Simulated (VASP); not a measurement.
Wanted: the native input for a VASP 6.6.1 run.

```yaml
Task: single point
Functional: PBE
Potentials_or_basis: VASP PAW PBE potentials, release 64 (C)
Cutoff: 520 eV
k_mesh: 15 × 15 × 15
Occupations: fermi-dirac, width 0.03 eV
Spin: no spin polarisation
Dipole_correction: no
Further_INCAR_settings: ALGO = Normal; EDIFF = 1e-06; NBANDS = 8
```

The structure of C lies in POSCAR:

```
C
1.0
    1.7989285650      0.0000000000      0.0000000000
    0.0000000000      1.7989285650      0.0000000000
    0.0000000000      0.0000000000      1.7989285650
C
1
Direct
    0.0000000000      0.0000000000      0.0000000000
```

This isn't the form of C at room conditions, which is graphite.

The cell isn't the ideal one: volume scaled by 1.04.

These files were run (other wordings do the same):

INCAR

```
SYSTEM = C
ALGO = Normal
EDIFF = 1E-6
ENCUT = 520
GGA = PE
ISIF = 2
ISMEAR = -1
LASPH = .TRUE.
LCHARG = .FALSE.
LREAL = .FALSE.
LWAVE = .FALSE.
NBANDS = 8
NELM = 100
PREC = Accurate
SIGMA = 0.03
```

KPOINTS

```
k-points
0
G
  15 15 15
  0 0 0
```

Potentials or basis: VASP PAW PBE potentials, release 64 (C).

Command:

```sh
$ cat potpaw_PBE.64/C/POTCAR > POTCAR
$ mpirun -np 1 vasp_std > vasp.out
```

Results of the run:

| Quantity | Value |
| --- | --- |
| Pressure | -11.1 GPa |
| Band gap on the k mesh | none (metal or under the smearing width) |

Wall time 1.5 s on 1 thread of Intel(R) Xeon(R) 6975P-C (Granite Rapids), with other jobs on the host, peak memory 0.1 GiB.
